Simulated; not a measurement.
This run works on a generated trial structure, not on a known crystal.

Input and command of a plane-wave DFT calculation:

```yaml
crystal:
  lattice:
    - [4.36376041, 0.0, 0.0]
    - [0.0, 4.36376041, 0.0]
    - [0.0, 0.0, 12.37917805]
  atoms:
    - { symbol: Sm, position: [0.0, 0.0, 0.0] }
    - { symbol: Sm, position: [0.5, 0.5, 0.5] }
    - { symbol: I, position: [0.0, 0.5, 0.139] }
    - { symbol: I, position: [0.0, 0.5, 0.639] }
    - { symbol: I, position: [0.5, 0.0, 0.361] }
    - { symbol: I, position: [0.5, 0.0, 0.861] }
basis:
  ecutwfc: 690
kpoints:
  mp_grid: { grid: [4, 4, 2] }
hamiltonian:
  xc: pbe
  pseudopotentials:
    kind: paw
    paw: { Sm: "pseudopotentials/pbe/nc/lanthanide_3plus/Sm.nc.paw" }
scf:
  occupations: { method: gaussian, width: 0.1 }
  lower_state_search: "off"
output:
  forces: true
  stress: true
  eigenvalues: true
relax:
  adjacent_minimum: "off"
  f_tol: 0.04
  max_steps: 70
  cell: { stress_tol: 0.4 }
```

```bash
dft run input.yaml --threads 1 --pin off --max-ram 2560MiB --backend cpu --events-out ev --progress --plain --runs-dir out
```

Processor: Intel(R) Xeon(R) Processor @ 2.50GHz (Skylake/Cascade Lake), 1 thread, on a host shared with other jobs.

Q: How long does it run, and how much memory does it take?

A: About 4.1 min, peak memory 0.76 GiB. It solves 54 bands at 12 k points (after reduction by symmetry) with about 11477 plane waves (on the last cell), in 45 SCF iterations over 5 ionic steps.

With its 4f electrons in the core of a norm-conserving potential, the lanthanide is trivalent by construction, without f bands, f moments or other valences.
